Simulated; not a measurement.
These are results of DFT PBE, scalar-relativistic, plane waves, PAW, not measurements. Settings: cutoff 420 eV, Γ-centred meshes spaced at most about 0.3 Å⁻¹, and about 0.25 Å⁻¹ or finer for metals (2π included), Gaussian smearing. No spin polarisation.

Temperature and zero-point effects are left out.

Question: Which of these relaxed structures of LaNb₂O₂ is the lowest in energy?
A.

Space group I4/mmm (No. 139). a = 3.703 Å, b = 3.703 Å, c = 11.725 Å, α = 90.00°, β = 90.00°, γ = 90.00°
```json
{"atom": "La", "site": "2a", "symmetry": "4/mmm", "x": "0.0000", "y": "0.0000", "z": "0.0000"}
{"atom": "Nb", "site": "4d", "symmetry": "-4m2", "x": "0.0000", "y": "0.5000", "z": "0.2500"}
{"atom": "O", "site": "4e", "symmetry": "4mm", "x": "0.5000", "y": "0.5000", "z": "0.1305"}
```

B.

Space group P-3m1 (No. 164). a = 3.145 Å, b = 3.145 Å, c = 8.538 Å, α = 90.00°, β = 90.00°, γ = 120.00°
```tsv
atom	site	symmetry	x	y	z
La	1a	-3m.	0.0000	0.0000	0.0000
Nb	2d	3m.	0.3333	0.6667	0.3589
O	2d	3m.	0.3333	0.6667	0.7904
```

C.

Space group P4/mmm (No. 123). a = 3.773 Å, b = 3.773 Å, c = 5.551 Å, α = 90.00°, β = 90.00°, γ = 90.00°
```tsv
atom	site	symmetry	x	y	z
La	1a	4/mmm	0.0000	0.0000	0.0000
Nb	2e	mmm.	0.0000	0.5000	0.5000
O	2h	4mm	0.5000	0.5000	0.2724
```

Answer: B. The next of these, C, lies 0.48 eV/atom higher. Counting O atoms around La and Nb (those within 1.25 times the shortest such distance or 1.15 times the sum of covalent radii, 1.27 where that leaves under three): B has La 6, Nb 3; C has La 8, Nb 4; A has La 8, Nb 4. All come from invented guesses.

In P-3m1, P4/mmm, I4/mmm an odd number of electrons in the primitive cell allows no gap without spin; a larger cell or a magnetic state could open one. A magnetic state wasn't ruled out in cells without spin, among them P-3m1, P4/mmm, I4/mmm. Cells relaxed within their symmetry can be saddle points. Some types were kept out of the candidates beforehand, so the set may lack a known form.
